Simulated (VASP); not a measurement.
Wanted: the native input for a VASP 6.6.1 run.

```yaml
Task: single point
Functional: HSE06
Potentials_or_basis: VASP PAW PBE potentials, release 64 (Cl)
Cutoff: 450 eV
k_mesh: 1 × 1 × 1
Occupations: gaussian, width 0.01 eV
Spin: no spin polarisation
Grid_for_exact_exchange_PRECFOCK: Fast
Screening_parameter: 0.2 1/A
Further_INCAR_settings: ALGO = Normal; EDIFF = 1e-06; NBANDS = 14
```

Cl2, in a box:

```
Cl
1.0
    12.00000    0.00000    0.00000
     0.00000   12.50000    0.00000
     0.00000    0.00000   13.00000
Cl
2
Direct
  0.45000 0.47000 0.42332
  0.45000 0.47000 0.57668
```

One way to write it, as run:

POSCAR

```
Cl                                      
1.0
   12.0000000000      0.0000000000      0.0000000000
    0.0000000000     12.5000000000      0.0000000000
    0.0000000000      0.0000000000     13.0000000000
  Cl            
     2
Direct
     0.4499999994456298    0.4699999998462515    0.4233195554269906
     0.4500000005543759    0.4700000001537462    0.5766804445730095
```

INCAR.step1

```
SYSTEM = Cl
PREC = Accurate ; ENCUT = 450
EDIFF = 1E-5 ; ISMEAR = 0
SIGMA = 0.01 ; LREAL = .False.
LASPH = .True. ; NELM = 120
ALGO = Normal ; ISIF = 2
LWAVE = .True. ; LCHARG = .False.
NBANDS = 14 ; GGA = PE
```

INCAR.step2

```
SYSTEM = Cl
PREC = Accurate ; ENCUT = 450
EDIFF = 1E-6 ; ISMEAR = 0
SIGMA = 0.01 ; LREAL = .False.
LASPH = .True. ; NELM = 120
ALGO = Normal ; ISIF = 2
LWAVE = .False. ; LCHARG = .False.
GGA = PE ; LHFCALC = .True.
HFSCREEN = 0.2 ; PRECFOCK = Fast
NBANDS = 14 ; ISTART = 1
```

KPOINTS

```
Automatic mesh
0
Gamma
  1 1 1
  0 0 0
```

Potentials or basis: VASP PAW PBE potentials, release 64 (Cl).

Launch:

```sh
$ cat potpaw_PBE.64/Cl/POTCAR > POTCAR
$ cp INCAR.step1 INCAR
$ mpirun -np 4 vasp_std > vasp.out
$ cp INCAR.step2 INCAR
$ mpirun -np 4 vasp_std > vasp.out
```

It gave:

| Quantity | Value |
| --- | --- |
| Largest force | 0.559 eV/Å |
| Gap between the frontier levels | 4.79 eV |

Caveat: the PAW data sets were made with another functional, which shifts forces and pressure a little.

Run time: 120 s on 4 MPI ranks on Intel(R) Xeon(R) Platinum 8259CL CPU @ 2.50GHz (Skylake/Cascade Lake), on a shared host, peak memory 0.63 GiB a rank.
